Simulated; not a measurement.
4 guesses for ZrAl3N4 and where they end

These are results of an electronic-structure code, DFT PBE, scalar-relativistic, plane waves, PAW, not measurements. Settings: cutoff 420 eV, Γ-centred meshes spaced at most about 0.3 Å⁻¹, and about 0.25 Å⁻¹ or finer for metals (2π included), Gaussian smearing. No spin polarisation in the final relaxations.

Each guess was relaxed in cell and atoms at zero pressure, within the symmetry of its start. All energies are static (0 K, no zero-point motion). Coordination counts N atoms around Al and Zr (those within 1.25 times the shortest such distance or 1.15 times the sum of covalent radii; a plus sign parts nearer from farther groups; a slash parts the counts of unlike sites). For orderings, «n of Z unlike» gives the unlike atoms among the Z nearest shared sites at the start, averaged over those sites.

| guess | made from | start group | V start (Å³/atom) | end group | V end (Å³/atom) | coordination at the end | gap on mesh (eV) | E over the lowest end (meV/atom) |
| --- | --- | --- | --- | --- | --- | --- | --- | --- |
| 1 | Zr/Al on rock salt sites, 6.0 of 12 unlike | Pm-3m | 13.1 | Pm-3m | 9.9 | Zr 6, Al 6 | 0 | 129 |
| 2 | Zr/Al on rock salt sites, 6.0 of 12 unlike | I4/mmm | 13.1 | ? | ? | ? | ? | ? |
| 3 | Zr/Al ordered on a cell of ZrN | P-6m2 | 13.1 | P-6m2 | 9.8 | Zr 6, Al 6 | 0 | 297 |
| 4 | Zr/Al on rock salt sites, 4.0 of 12 unlike | P4/mmm | 13.1 | P4/mmm | 9.7 | Zr 6, Al 2+4/6 | 0 | 0 |

Guess 2 as it starts:

```cif
data_structure
_symmetry_space_group_name_H-M 'P 1'
_symmetry_Int_Tables_number 1
_cell_length_a 5.7764
_cell_length_b 5.7764
_cell_length_c 5.7764
_cell_angle_alpha 131.810
_cell_angle_beta 131.810
_cell_angle_gamma 70.529
_cell_volume 104.91
loop_
_atom_site_label
_atom_site_type_symbol
_atom_site_fract_x
_atom_site_fract_y
_atom_site_fract_z
_atom_site_occupancy
Zr1 Zr 0.00000 0.00000 0.00000 1
Al1 Al 0.50000 0.50000 0.00000 1
Al2 Al 0.25000 0.75000 0.50000 1
Al3 Al 0.75000 0.25000 0.50000 1
N1 N 0.75000 0.75000 0.00000 1
N2 N 0.25000 0.25000 0.00000 1
N3 N 0.50000 0.00000 0.50000 1
N4 N 0.00000 0.50000 0.50000 1
```

Question: Predict the end of this guess and its energy over the lowest end.

Answer: It ends in Zr and Al ordered on rock salt sites, space group I4/mmm (No. 139), with a = 4.320 Å, c = 8.356 Å, 9.7 Å³/atom and no gap; its coordination is Zr 6, Al 2+4/6. It lies 88 meV/atom over the lowest end, above guess 4 and below guess 1. Counting N atoms around Al and Zr, this end and the lowest (guess 4) both have Zr 6, Al 2+4/6.

```cif
data_structure
_symmetry_space_group_name_H-M 'I4/mmm'
_symmetry_Int_Tables_number 139
_cell_length_a 4.3197
_cell_length_b 4.3197
_cell_length_c 8.3555
_cell_angle_alpha 90.000
_cell_angle_beta 90.000
_cell_angle_gamma 90.000
_cell_volume 155.91
loop_
_atom_site_label
_atom_site_type_symbol
_atom_site_symmetry_multiplicity
_atom_site_Wyckoff_symbol
_atom_site_fract_x
_atom_site_fract_y
_atom_site_fract_z
_atom_site_occupancy
Zr1 Zr 2 a 0.00000 0.00000 0.00000 1
Al1 Al 2 b 0.50000 0.50000 0.00000 1
Al2 Al 4 d 0.50000 0.00000 0.25000 1
N1 N 4 e 0.50000 0.50000 0.23207 1
N2 N 4 c 0.00000 0.50000 0.00000 1
```

Energies over the elements count from the elements' standard structures at the same level (N₂ as a molecule), with no fitted energy shifts.

Question: Is the lowest end bound against the elements?

Answer: Yes: its formation energy is −1.09 eV/atom. A negative formation energy is needed for stability but isn't enough: competing phases decide.

A magnetic state wasn't ruled out in cells without spin, among them Pm-3m. Cells relaxed within their symmetry can be saddle points. A lower structure may well exist outside this small set. Some structure types and database cells were kept out of the candidates from the start, so a known form may be missing.

Cost: 4 of the runs behind this (PBE cell relaxation; inputs of 8 atoms) took 16 to 52 s of wall time each, on one thread of Intel Xeon 6975P-C (Granite Rapids). Launch command: `dft run input.yaml --threads 1 --pin off --max-ram 2560MiB --backend cpu --events-out ev --progress --plain --runs-dir out`. The hosts were shared, and the program was a development build.
